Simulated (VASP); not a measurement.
# CeO (Pm-3m) in VASP: a series of runs

One crystal, CeO, is run at these levels: LDA+U; tasks: single point.

All numbers are computed with VASP 6.6.1; they aren't measurements. Logs are shortened: lines on timing, memory, paths and dates and some standing lists are left out, and cuts for length are marked.

### 1 The crystal as given

It takes space group Pm-3m (No. 221, cubic). Conventional cell: a = 2.888 Å, b = 2.888 Å, c = 2.888 Å, α = 90.00°, β = 90.00°, γ = 90.00°. Ce (site symmetry m-3m) is surrounded by 8 O at 2.50 Å. O (site symmetry m-3m) is surrounded by 8 Ce at 2.50 Å.

The cell comes from a database or a generator and needn't be the stable form of this composition.

### 2 Single point, LDA+U, collinear spin, random start

The input, INCAR:

```
SYSTEM = CeO
  PREC = Accurate
  ENCUT = 520
  EDIFF = 1E-6
  ISMEAR = 0
  SIGMA = 0.05
  LREAL = .FALSE.
  LASPH = .TRUE.
  NELM = 120
  ALGO = Normal
  ISIF = 2
  LWAVE = .FALSE.
  LCHARG = .FALSE.
  ISPIN = 2
  MAGMOM = -0.43 0
  LORBIT = 11
  LMAXMIX = 6
  LDAU = .TRUE.
  LDAUTYPE = 2
  LDAUL = 3 -1
  LDAUU = 3 0
  LDAUJ = 0 0
  LDAUPRINT = 1
```

The input, KPOINTS:

```
regular mesh
0
G
  7 7 7
  0 0 0
```

The input, POSCAR:

```
CeO
1.0
    2.8880971600      0.0000000000      0.0000000000
    0.0000000000      2.8880971600      0.0000000000
    0.0000000000      0.0000000000      2.8880971600
Ce O
1 1
Direct
    0.0000000000      0.0000000000      0.0000000000
    0.5000000000      0.5000000000      0.5000000000
```

Potentials or basis: VASP PAW LDA potentials, release 64 (Ce, O).

The run is started by

```
$ cat potpaw_LDA.64/Ce/POTCAR potpaw_LDA.64/O/POTCAR > POTCAR
$ mpirun -np 1 vasp_std > vasp.out
```

OUTCAR:

```text
SYSTEM = CeO
   PREC = Accurate
   ENCUT = 520
   EDIFF = 1E-6
   ISMEAR = 0
   LREAL = .FALSE.
   LASPH = .TRUE.
   NELM = 120
   ISIF = 2
   ISPIN = 2
   LORBIT = 11

 ion  position               nearest neighbor table
   1  0.000  0.000  0.000-   2 2.50   2 2.50   2 2.50   2 2.50   2 2.50   2 2.50   2 2.50   2 2.50

   2  0.500  0.500  0.500-   1 2.50   1 2.50   1 2.50   1 2.50   1 2.50   1 2.50   1 2.50   1 2.50

  LATTYP: Found a simple cubic cell.
 ALAT       =     2.8880971600

  Lattice vectors:

 A1 = (   2.8880971600,   0.0000000000,   0.0000000000)
 A2 = (   0.0000000000,   2.8880971600,   0.0000000000)
 A3 = (   0.0000000000,   0.0000000000,   2.8880971600)

Analysis of symmetry for initial positions (statically):
=====================================================================
 Subroutine PRICEL returns:
 Original cell was already a primitive cell.

 Routine SETGRP: Setting up the symmetry group for a
 simple cubic supercell.

 Subroutine GETGRP returns: Found 48 space group operations
 (whereof 48 operations were pure point group operations)
 out of a pool of 48 trial point group operations.

The static configuration has the point symmetry O_h .

Analysis of symmetry for dynamics (positions and initial velocities):
=====================================================================
 Subroutine PRICEL returns:
 Original cell was already a primitive cell.

 Routine SETGRP: Setting up the symmetry group for a
 simple cubic supercell.

 Subroutine GETGRP returns: Found 48 space group operations
 (whereof 48 operations were pure point group operations)
 out of a pool of 48 trial point group operations.

The dynamic configuration has the point symmetry O_h .

Analysis of structural, dynamic, and magnetic symmetry:
=====================================================================
 Subroutine PRICEL returns:
 Original cell was already a primitive cell.

 Routine SETGRP: Setting up the symmetry group for a
 simple cubic supercell.

 Subroutine GETGRP returns: Found 48 space group operations
 (whereof 48 operations were pure point group operations)
 out of a pool of 48 trial point group operations.

The overall configuration has the point symmetry O_h .

 Subroutine INISYM returns: Found 48 space group operations
 (whereof 48 operations are pure point group operations),
 and found     1 'primitive' translations

[... 195 lines left out ...]
 E-fermi :  13.5286     XC(G=0): -13.5511

 val. band max:       13.5246639558   @ k =   0.2857   0.2857   0.2857
 cond. band min:      13.5340697543   @ k =   0.4286   0.4286   0.0000
 fundamental gap:      0.0094057985
 Fermi energy:        13.5286316692

 spin component 1

 k-point     1 :       0.0000    0.0000    0.0000
  band No.  band energies     occupation
      1     -22.6159      1.00000
      2      -6.7540      1.00000
      3      -3.0897      1.00000
      4      -3.0897      1.00000
      5      -3.0897      1.00000
      6       9.0020      1.00000
      7       9.0020      1.00000
      8       9.0020      1.00000
      9      10.3164      1.00000
     10      10.3164      1.00000
     11      14.8355      0.00000
     12      14.8355      0.00000
[... 290 lines left out ...]
 k-point    20 :       0.4286    0.4286    0.4286
  band No.  band energies     occupation
      1     -20.3450      1.00000
      2      -6.6072      1.00000
      3      -5.7152      1.00000
      4      -5.7152      1.00000
      5      -5.6234      1.00000
      6       4.4693      1.00000
      7       4.4693      1.00000
      8       5.0190      1.00000
      9      15.1732      0.00000
     10      15.2238      0.00000
     11      15.2238      0.00000
     12      15.2930      0.00000
     13      15.5952      0.00000
 Fermi energy:        13.5286316692

 spin component 2

 k-point     1 :       0.0000    0.0000    0.0000
  band No.  band energies     occupation
      1     -23.0016      1.00000
      2      -6.7729      1.00000
      3      -3.4358      1.00000
      4      -3.4358      1.00000
      5      -3.4358      1.00000
      6       8.9148      1.00000
      7       8.9148      1.00000
      8       8.9148      1.00000
      9      10.0149      1.00000
     10      10.0149      1.00000
     11      14.4089      0.00000
     12      14.4089      0.00000
[... 291 lines left out ...]
  band No.  band energies     occupation
      1     -20.7623      1.00000
      2      -6.6727      1.00000
      3      -6.0714      1.00000
      4      -6.0714      1.00000
      5      -5.9000      1.00000
      6       4.4041      1.00000
      7       4.4041      1.00000
      8       4.9476      1.00000
      9      13.8167      0.00000
     10      13.8167      0.00000
     11      13.8661      0.00000
     12      14.7340      0.00000
     13      15.1568      0.00000

------------------------ aborting loop because EDIFF is reached ----------------------------------------

  FORCE on cell =-STRESS in cart. coord.  units (eV):
  Direction    XX          YY          ZZ          XY          YZ          ZX
  --------------------------------------------------------------------------------------
  -------------------------------------------------------------------------------------
  Total        5.4363446      5.4363446      5.4363446     -0.0000000     -0.0000000      0.0000000
  in kB      361.5614828    361.5614828    361.5614828     -0.0000000     -0.0000000      0.0000000
  external PRESSURE =     361.5614828 kB  Pullay stress =       0.0000000 kB

 VOLUME and BASIS-vectors are now :
 -----------------------------------------------------------------------------
  energy-cutoff  :      520.00
  volume of cell :       24.09
      direct lattice vectors                 reciprocal lattice vectors
     2.888097160  0.000000000  0.000000000     0.346248739  0.000000000  0.000000000
     0.000000000  2.888097160  0.000000000     0.000000000  0.346248739  0.000000000
     0.000000000  0.000000000  2.888097160     0.000000000  0.000000000  0.346248739

 POSITION                                       TOTAL-FORCE (eV/Angst)
 -----------------------------------------------------------------------------------
      0.00000      0.00000      0.00000         0.000000      0.000000      0.000000
      1.44405      1.44405      1.44405         0.000000      0.000000      0.000000
 -----------------------------------------------------------------------------------
    total drift:                                0.000000      0.000000     -0.000000

  FREE ENERGIE OF THE ION-ELECTRON SYSTEM (eV)
  ---------------------------------------------------
  free  energy   TOTEN  =       -15.5095617705 eV

  energy  without entropy=      -15.5066692851  energy(sigma->0) =      -15.50811553

 total charge

# of ion       s       p       d       f       tot
--------------------------------------------------
    1        2.029   5.695   1.421   1.187  10.332
    2        1.557   3.463   0.000   0.000   5.020
--------------------------------------------------
tot          3.586   9.158   1.421   1.187  15.351

 magnetization (x)

# of ion       s       p       d       f       tot
--------------------------------------------------
    1       -0.003  -0.006  -0.125  -0.823  -0.957
    2       -0.006   0.020   0.000   0.000   0.014
--------------------------------------------------
tot         -0.009   0.014  -0.125  -0.823  -0.943
```

OSZICAR:

```text
N       E                     dE             d eps       ncg     rms          rms(c)
DAV:   1     0.157770342829E+03    0.15777E+03   -0.83367E+03  1056   0.181E+03
DAV:   2    -0.116243078437E+01   -0.15893E+03   -0.15269E+03  1520   0.286E+02
DAV:   3    -0.161548674264E+02   -0.14992E+02   -0.14387E+02  1432   0.100E+02
DAV:   4    -0.169625915839E+02   -0.80772E+00   -0.63087E+00  1700   0.197E+01
[... 18 lines left out ...]
DAV:  23    -0.155095514454E+02   -0.49639E-04   -0.29245E-05  1549   0.535E-02    0.485E-01
DAV:  24    -0.155095558263E+02   -0.43808E-05   -0.17253E-06  1051   0.120E-02    0.241E-01
DAV:  25    -0.155095615295E+02   -0.57033E-05   -0.48829E-06  1195   0.201E-02    0.424E-02
DAV:  26    -0.155095617705E+02   -0.24101E-06   -0.56722E-07   745   0.900E-03
   1 F= -.15509562E+02 E0= -.15508116E+02  d E =-.289249E-02  mag=    -0.9855
```

stdout:

```text
POSCAR found type information on POSCAR CeO
 POSCAR found :  2 types and       2 ions
 scaLAPACK will be used
 LDA part: xc-table for (Slater(with rela. corr.)+CA(PZ))
 , standard interpolation
 POSCAR, INCAR and KPOINTS ok, starting setup
 FFT: planning ... GRIDC
 FFT: planning ... GRID_SOFT
 FFT: planning ... GRID
 WAVECAR not read
 entering main loop
```

Run time: 15 s. Hardware: 1 thread of AMD EPYC 9R45 (Zen 5), shared host; peak memory 0.12 GiB.

What came out:

```
Free energy                                           : -15.5096 eV
Pressure                                              : 36.2 GPa
Band gap on the k mesh                                : none (metal or under the smearing width)
Net moment                                            : -0.99 μB per cell
Site moments                                          : Ce -0.96; O +0.01 μB
Valence electrons inside the program's atomic spheres : Ce 10.33; O 5.02
```

Levels at points of the mesh, in eV from the Fermi level:
Spin up:
```
           k point  band 7  band 8  band 9  band 10  band 11  band 12
(0.00, 0.00, 0.00)   -4.53   -4.53   -3.21    -3.21     1.31     1.31
```
Spin down:
```csv
k point,band 7,band 8,band 9,band 10,band 11,band 12,band 13
"(0.00, 0.00, 0.00)",-4.61,-4.61,-3.51,-3.51,0.88,0.88,0.88
```

Eigenvalues of the final occupation matrices:
```tsv
site	spin	trace	eigenvalues
site 1 f	1	0.19	0.01 0.01 0.01 0.03 0.03 0.03 0.04
site 1 f	2	1.01	0.02 0.02 0.02 0.04 0.30 0.30 0.30
```

Caveat: the magnetic or orbital state may not be the lowest; the pressure on the cell as given is tens of GPa; spin-orbit coupling is left out, which moves the levels of the heavy elements. The state reached can hang on the start; a lower one may exist.

### 3 Single point, LDA+U, collinear spin, ferromagnetic start

The input, INCAR:

```
SYSTEM = CeO
PREC = Accurate
ENCUT = 520
EDIFF = 1E-7
ISMEAR = 0
SIGMA = 0.05
LREAL = .False.
LASPH = .True.
NELM = 100
ALGO = Fast
ISIF = 2
LWAVE = .False.
LCHARG = .True.
ISPIN = 2
MAGMOM = 1 0
LORBIT = 11
NUPDOWN = 2
LMAXMIX = 6
LDAU = .True.
LDAUTYPE = 2
LDAUL = 3 -1
LDAUU = 3 0
LDAUJ = 0 0
LDAUPRINT = 1
GGA = CA
LELF = .True.
LVHAR = .True.
```

The input, KPOINTS:

```
regular mesh
0
Gamma
  7 7 7
  0 0 0
```

POSCAR is that of step 2.

Potentials or basis: VASP PAW LDA potentials, release 64 (Ce, O).

The run is started by

```
$ cat potpaw_LDA.64/Ce/POTCAR potpaw_LDA.64/O/POTCAR > POTCAR
$ mpirun -np 1 vasp_std > vasp.out
```

It took 34 s on 1 thread of AMD EPYC 9R45 (Zen 5), shared host; peak memory 0.13 GiB.

Results (log left out):

* Free energy: -14.8916 eV
* Pressure: 47.0 GPa
* Net moment: 2.00 μB per cell
* Site moments: Ce +1.85; O -0.02 μB
* Valence electrons inside the program's atomic spheres: Ce 10.37; O 5.03

Eigenvalues of the final occupation matrices:
```tsv
site	spin	trace	eigenvalues
site 1 f	1	1.27	0.02 0.02 0.02 0.04 0.39 0.39 0.39
site 1 f	2	0.11	0.01 0.01 0.01 0.01 0.01 0.01 0.03
```

Caveat: the magnetic or orbital state may not be the lowest; the pressure on the cell as given is tens of GPa; spin-orbit coupling is left out, which moves the levels of the heavy elements; the total moment is fixed, so each spin has its own Fermi level.

### 4 Single point, LDA+U, collinear spin, ferromagnetic start

The input, INCAR:

```
PREC = Accurate
ENCUT = 520
EDIFF = 1E-6
ISMEAR = 0
SIGMA = 0.05
LREAL = False
LASPH = True
NELM = 150
ALGO = Fast
ISIF = 2
LWAVE = False
LCHARG = False
ISPIN = 2
MAGMOM = 1 0
LORBIT = 11
LMAXMIX = 6
LDAU = True
LDAUTYPE = 2
LDAUL = 3 -1
LDAUU = 2 0
LDAUJ = 0 0
LDAUPRINT = 1
```

The input, KPOINTS:

```
Automatic mesh
0
Gamma
  7 7 7
```

POSCAR is that of step 3.

The run is started by

```
$ cat potpaw_LDA.64/Ce/POTCAR potpaw_LDA.64/O/POTCAR > POTCAR
$ mpirun -np 1 vasp_std > vasp.out
```

Run time: 28 s. Hardware: 1 thread of AMD EPYC 9R45 (Zen 5), shared host; peak memory 0.12 GiB.

Results (log left out):

- Free energy: -15.9809 eV
- Pressure: 33.0 GPa
- Band gap on the k mesh: none (metal or under the smearing width)
- Net moment: 0.99 μB per cell
- Site moments: Ce +0.95; O -0.01 μB
- Valence electrons inside the program's atomic spheres: Ce 10.34; O 5.02

Levels at points of the mesh, in eV from the Fermi level:
Spin up:
```tsv
k point	band 6	band 7	band 8	band 9	band 10	band 11	band 12	band 13	band 14
(0.00, 0.00, 0.00)	-4.60	-4.60	-4.60	-3.46	-3.46	0.54	0.54	0.54	1.16
```
Spin down:
```
           k point  band 5  band 6  band 7  band 8  band 9  band 10  band 11  band 12  band 13  band 14
(0.00, 0.00, 0.00)  -16.53   -4.52   -4.52   -4.52   -3.16    -3.16     1.02     1.02     1.02     1.63
```

Eigenvalues of the final occupation matrices:
```csv
site,spin,trace,eigenvalues
site 1 f,1,1.04,0.04 0.05 0.05 0.05 0.29 0.29 0.29
site 1 f,2,0.21,0.02 0.02 0.02 0.04 0.04 0.04 0.04
```

Caveat: the magnetic or orbital state may not be the lowest; the pressure on the cell as given is tens of GPa; spin-orbit coupling is left out, which moves the levels of the heavy elements. The state reached can hang on the start; a lower one may exist.

### 5 Single point, LDA+U, collinear spin, antiferromagnetic start

This run uses another cell than the first one: it holds 4 atoms, not 2.

The input, INCAR:

```
SYSTEM = CeO
ALGO = Normal ; EDIFF = 1E-7
ENCUT = 520 ; GGA = CA
ISIF = 2 ; ISMEAR = 0
ISPIN = 2 ; LASPH = .True.
LCHARG = .True. ; LDAU = .True.
LDAUJ = 0 0 ; LDAUL = 3 -1
LDAUPRINT = 1 ; LDAUTYPE = 2
LDAUU = 2 0 ; LELF = .True.
LMAXMIX = 6 ; LORBIT = 11
LREAL = .False. ; LVHAR = .True.
LWAVE = .False. ; MAGMOM = 1 -1 0 0
NELM = 100 ; PREC = Accurate
SIGMA = 0.05
```

The input, KPOINTS:

```
k-points
0
Gamma
  6 6 6
  0 0 0
```

The input, POSCAR:

```
CeO
1.0
    0.0000000000      2.8880971600      2.8880971600
    2.8880971600      0.0000000000      2.8880971600
    2.8880971600      2.8880971600      0.0000000000
Ce O
2 2
Direct
    0.0000000000      0.0000000000      0.0000000000
    0.5000000000      0.5000000000      0.5000000000
    0.2500000000      0.2500000000      0.2500000000
    0.7500000000      0.7500000000      0.7500000000
```

The run is started by

```
$ cat potpaw_LDA.64/Ce/POTCAR potpaw_LDA.64/O/POTCAR > POTCAR
$ mpirun -np 1 vasp_std > vasp.out
```

Wall time 52 s (1 thread of AMD EPYC 9R45 (Zen 5), shared host); peak memory 0.16 GiB.

Results (log left out):

```
Free energy                                           : -31.8867 eV
Pressure                                              : 31.9 GPa
Band gap on the k mesh                                : none (metal or under the smearing width)
Net moment                                            : 0.00 μB per cell
Site moments                                          : Ce +0.54, -0.54; O +0.00 μB
Valence electrons inside the program's atomic spheres : Ce 10.34; O 5.01
```

Levels at points of the mesh, in eV from the Fermi level:
Spin up:
| k point | band 16 | band 17 | band 18 | band 19 | band 20 | band 21 |
| --- | --- | --- | --- | --- | --- | --- |
| (0.00, 0.00, 0.00) | -4.58 | -3.33 | -3.33 | 0.58 | 0.59 | 0.59 |
| (0.50, 0.00, 0.00) | -5.64 | -0.14 | -0.14 | 0.12 | 0.45 | 0.45 |
| (0.50, 0.50, 0.00) | -5.43 | -1.77 | -0.36 | -0.09 | 0.05 | 0.09 |
Spin down:
| k point | band 15 | band 16 | band 17 | band 18 | band 19 | band 20 | band 21 | band 22 |
| --- | --- | --- | --- | --- | --- | --- | --- | --- |
| (0.00, 0.00, 0.00) | -4.58 | -4.58 | -3.33 | -3.33 | 0.58 | 0.59 | 0.59 | 0.59 |
| (0.50, 0.00, 0.00) | -5.65 | -5.64 | -0.14 | -0.14 | 0.12 | 0.45 | 0.45 | 0.74 |
| (0.50, 0.50, 0.00) | -5.47 | -5.43 | -1.77 | -0.36 | -0.09 | 0.05 | 0.09 | 0.38 |

Eigenvalues of the final occupation matrices:
```tsv
site	spin	trace	eigenvalues
site 1 f	1	0.92	0.04 0.04 0.04 0.04 0.25 0.25 0.25
site 1 f	2	0.30	0.03 0.03 0.03 0.04 0.05 0.05 0.05
site 2 f	1	0.30	0.03 0.03 0.03 0.04 0.05 0.05 0.05
site 2 f	2	0.92	0.04 0.04 0.04 0.04 0.25 0.25 0.25
```

Caveat: the magnetic or orbital state may not be the lowest; the pressure on the cell as given is tens of GPa; spin-orbit coupling is left out, which moves the levels of the heavy elements. The state reached can hang on the start; a lower one may exist.

### 6 Summary

```csv
spin,U,fixed moment (μB),k mesh,further INCAR settings,supercell matrix,gap on the mesh (eV),pressure (GPa),moment (μB)
"collinear, random start",Ce f U = 3 eV,-,7 × 7 × 7,ALGO = Normal; EDIFF = 1e-06,-,none,36.2,0.99
"collinear, ferromagnetic start",Ce f U = 3 eV,2,7 × 7 × 7,ALGO = Fast; EDIFF = 1e-07,-,-,47.0,2.00
"collinear, ferromagnetic start",Ce f U = 2 eV,-,7 × 7 × 7,ALGO = Fast; EDIFF = 1e-06,-,none,33.0,0.99
"collinear, antiferromagnetic start",Ce f U = 2 eV,-,6 × 6 × 6,ALGO = Normal; EDIFF = 1e-07,"[0, 1, 1, 1, 0, 1, 1, 1, 0]",none,31.9,0.00
```

Alike in all rows: task single point; level LDA+U; potentials or basis VASP PAW LDA potentials, release 64 (Ce, O); cell as given; cutoff (eV) 520; smearing gaussian 0.05 eV.

Every run on the cell as given and a fine mesh finds a metal.

Caveats: the magnetic or orbital state may not be the lowest; the pressure on the cell as given is tens of GPa; spin-orbit coupling is left out, which moves the levels of the heavy elements; the total moment is fixed, so each spin has its own Fermi level (some runs).

Absolute energies hang on the potentials; compare differences alone.
